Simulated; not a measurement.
NiS2, 3R-MoS2 type was relaxed with 3 functionals in a plane-wave code, cell and atoms free, the symmetry of the start kept (meshes: PBE-D3(BJ) 8×8×8, r2SCAN+rVV10 8×8×8, PBE-D4 8×8×8). Spin-unpolarised throughout. Whether this structure exists isn't addressed.

The r2SCAN+rVV10 result:
```
Ni S
1.0
     1.72553    0.99624    4.91730
    -1.72553    0.99624    4.91730
     0.00000   -1.99247    4.91730
Ni S
1 2
Direct
  0.99997 0.99997 0.99997
  0.40726 0.40726 0.40726
  0.25944 0.25944 0.25944
```

It is trigonal, R3m (No. 160); a = 3.451 Å, c = 14.752 Å in the conventional setting, 16.91 Å³ an atom. Ni is surrounded by 6 S at 2.27 Å; S is surrounded by 1 S at 2.18 Å and 3 Ni at 2.27 Å.

Task: What lattice does PBE-D3(BJ) give?

Result: a = 3.436 Å, c = 14.328 Å; the volume differs by -3.7 % from r2SCAN+rVV10's. Ni has 6 S at 2.27 Å; S has 1 S at 2.22 Å and 3 Ni at 2.27 Å.

Task: What lattice does PBE-D4 give?

Result: a = 3.436 Å, c = 14.344 Å; the volume differs by -3.6 % from r2SCAN+rVV10's. Around Ni lie 6 S at 2.27 Å; around S lie 1 S at 2.22 Å and 3 Ni at 2.27 Å.

The cell is metallic with PBE-D3(BJ), r2SCAN+rVV10, PBE-D4, and these meshes limit the relaxed cells of a metal.

Wall-clock times with 3 atoms in the input: PBE band structure, 4.9 s; PBE-D4 relaxation, 8 s; PBE-D3(BJ) relaxation, 47 s; r2SCAN+rVV10 relaxation, 73 s. They ran on 2 threads of Arm Neoverse V1. The times give a sense of scale, and aren't a controlled comparison. The hosts were shared, so the times are rough. The program was a development build.
